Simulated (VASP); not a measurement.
Here is a VASP 6.6.1 calculation.

INCAR

```
PREC = Accurate ; ENCUT = 520
EDIFF = 1E-7 ; ISMEAR = -1
SIGMA = 0.05 ; LREAL = F
LASPH = T ; NELM = 80
ALGO = Normal ; ISIF = 2
LWAVE = F ; LCHARG = F
GGA = PE ; NBANDS = 19
```

File KPOINTS:

```
regular mesh
0
Gamma
  10 10 10
```

POSCAR

```
CaB4
1.0
   -3.0843200000      3.0843200000      1.4448500000
    3.0843200000     -3.0843200000      1.4448500000
    3.0843200000      3.0843200000     -1.4448500000
Ca B
1 4
Direct
    0.0000000000      0.0000000000      0.0000000000
    0.5000000000      0.1365600000      0.6365600000
    0.1365600000      0.5000000000      0.6365600000
    0.5000000000      0.8634400000      0.3634400000
    0.8634400000      0.5000000000      0.3634400000
```

Potentials or basis: VASP PAW PBE potentials, release 64 (Ca_sv, B).

Launch:

```console
$ cat potpaw_PBE.64/Ca_sv/POTCAR potpaw_PBE.64/B/POTCAR > POTCAR
$ mpirun -np 1 vasp_std > vasp.out
```

Estimate the pressure.

0.3 GPa.

Predict the band gap on the k mesh.

none (metal or under the smearing width).

Stress tensor (GPa, compression positive):
```
 0.56  0.00  0.00
 0.00  0.56  0.00
 0.00  0.00 -0.34
```

Timing: the PBE single point behind this (5 atoms in its input) took 65 s on one MPI rank of Intel Xeon 6975P-C (Granite Rapids). The host was shared with other jobs, which can slow a run.
